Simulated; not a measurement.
Computed with an electronic-structure code, DFT PBE, scalar-relativistic, plane waves, PAW. Plane waves to 420 eV, an 8×8×4 mesh through Γ for the 5-atom cell and 0.02 eV Gaussian smearing; no spin polarisation.

Energies over the elements count from the elements' standard structures at the same level, with no fitted energy shifts.

Question: Propose a candidate for a monoclinic semiconductor made of S and Zn, with a gap near 1.5 eV, a formation energy near −0.09 eV/atom and a density near 2.91 g/cm³, in a cell of 5 atoms.

Answer: ZnS4, space group C2 (No. 5). Zn has 4 S at 2.39–2.41 Å; S on its first site is surrounded by 1 S at 2.18 Å and 2 Zn at 2.39–2.41 Å; S on its second site is surrounded by 1 S at 1.97 Å and 1 S at 2.18 Å.

```cif
data_structure
_symmetry_space_group_name_H-M 'C2'
_symmetry_Int_Tables_number 5
_cell_length_a 6.4153
_cell_length_b 4.8114
_cell_length_c 7.5109
_cell_angle_alpha 90.000
_cell_angle_beta 107.670
_cell_angle_gamma 90.000
_cell_volume 220.90
loop_
_atom_site_label
_atom_site_type_symbol
_atom_site_symmetry_multiplicity
_atom_site_Wyckoff_symbol
_atom_site_fract_x
_atom_site_fract_y
_atom_site_fract_z
_atom_site_occupancy
Zn1 Zn 2 a 0.00000 0.96819 0.00000 1
S1 S 4 c 0.72124 0.28187 0.82287 1
S2 S 4 c 0.14666 0.48504 0.59303 1
```

- Volume per atom: 22.09 Å³
- Density: 2.91 g/cm³
- Formation energy: −0.089 eV/atom
- Gap on the 8×8×4 mesh of the 5-atom cell: 1.45 eV

It was reached by relaxing an invented guess, and it needn't be the stable form of this composition. Other answers may fit too; this one was computed.

Kohn–Sham gaps at this level usually fall short of measured ones. The reference form of S is held partly by dispersion forces, which this level lacks. A later test with randomly moved atoms came back to the same energy, though modes that don't fit the test's cell weren't probed.

Time and hardware: of two of the runs behind this (PBE cell relaxation; inputs of 5 atoms), the shorter took 42 s of wall time and the longer 2.9 min, on one thread of Arm Neoverse V1. Launch command: `dft run input.yaml --threads 1 --pin off --max-ram 2560MiB --backend cpu --events-out ev --progress --plain --runs-dir out`. The hosts were shared, and the program was a development build.
